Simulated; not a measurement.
Level of theory: DFT PBE, scalar-relativistic, plane waves, PAW. Settings: cutoff 420 eV, Γ-centred meshes spaced at most about 0.3 Å⁻¹, and about 0.25 Å⁻¹ or finer for metals (2π included), Gaussian smearing. No spin polarisation.

Each guess is relaxed in cell and atoms at zero pressure, on a coarse mesh first where it starts far from rest and then on a converged one. The steps can't lower the symmetry of the start, but it can rise. Energies are static (0 K, no zero-point motion).

Two unrelaxed guesses for Lu₂SiNF₂:

Guess 1.

```yaml
crystal:
  lattice:
    - [3.96710, 0.00000, 0.00000]
    - [0.00000, 3.96710, 0.00000]
    - [0.00000, 0.00000, 6.35627]
  atoms:
    - { symbol: Lu, position: [0.50000, 0.00000, 0.99462] }
    - { symbol: Lu, position: [0.00000, 0.50000, 0.99462] }
    - { symbol: Si, position: [0.00000, 0.00000, 0.69730] }
    - { symbol: N, position: [0.50000, 0.50000, 0.32032] }
    - { symbol: F, position: [0.50000, 0.50000, 0.82875] }
    - { symbol: F, position: [0.00000, 0.00000, 0.16438] }
```

Guess 2.

```yaml
crystal:
  lattice:
    - [3.61597, 0.00000, 0.00000]
    - [0.00000, 3.61597, 0.00000]
    - [0.00000, 0.00000, 6.18250]
  atoms:
    - { symbol: Lu, position: [0.00000, 0.00000, 0.63213] }
    - { symbol: Lu, position: [0.50000, 0.50000, 0.37103] }
    - { symbol: Si, position: [0.00000, 0.00000, 0.17470] }
    - { symbol: N, position: [0.50000, 0.50000, 0.83264] }
    - { symbol: F, position: [0.50000, 0.00000, 0.99405] }
    - { symbol: F, position: [0.00000, 0.50000, 0.99405] }
```

Question: Where do they end, and which end is lower?

Answer: Guess 2 ends lower, by 0.37 eV/atom. Guess 1: P4mm at 16.7 Å³/atom → P4mm at 22.5 Å³/atom; Guess 2: P4mm at 13.5 Å³/atom → P4mm at 15.0 Å³/atom. Counting F or N atoms around Lu and Si (for each partner element, those within 1.25 times its shortest distance or 1.15 times the sum of covalent radii, where it is the nearest in units of that sum or under 1.3; a plus sign parts groups by distance over the sum of covalent radii; the shortest distance is added where it exceeds 1.18 times the sum of covalent radii; a slash parts the counts of unlike sites), the end of guess 1 has Lu 4+2, Si 4+1 from 3.1 Å and the end of guess 2 has Lu 1/8, Si 4 from 2.4 Å. End of guess 1. Conventional cell: a = 4.272 Å, c = 7.405 Å. Around Lu lie 2 N at 2.23 Å, 2 F at 2.35 Å, 2 F at 2.92 Å, 4 Lu at 3.02 Å and 2 Si at 3.30 Å; Si is surrounded by 4 F at 3.07 Å, 4 Lu at 3.30 Å and 1 F at 3.50 Å; N has 4 Lu at 2.23 Å and 1 F at 2.62 Å; F on its first site is surrounded by 1 N at 2.62 Å, 4 Lu at 2.92 Å and 4 Si at 3.07 Å; 1 more site not described. End of guess 2. Conventional cell: a = 3.383 Å, c = 7.849 Å. Around Lu on its first site lie 4 F at 2.30 Å and 4 N at 2.54 Å; around Si lie 4 F at 2.44 Å and 4 Lu at 2.89 Å; N has 1 Lu at 2.04 Å and 4 Lu at 2.54 Å; around F lie 2 Lu at 2.30 Å, 4 F at 2.39 Å and 2 Si at 2.44 Å; 1 more site not described.

Ends held by symmetry can be saddle points. Neither end is the lowest form computed: that has space group P4/nmm (No. 129) and lies 126 meV/atom below the better end. Weakly bound directions are ill-defined at this level, which has no dispersion term (P4mm at 22.5 Å³/atom), and this can change margins and order among such cells. In P4mm at 15.0 Å³/atom, P4mm at 22.5 Å³/atom an odd number of electrons in the primitive cell allows no gap without spin; a larger cell or a magnetic state could open one. Some candidate types were left out of the draw beforehand, so a known form may be missing.
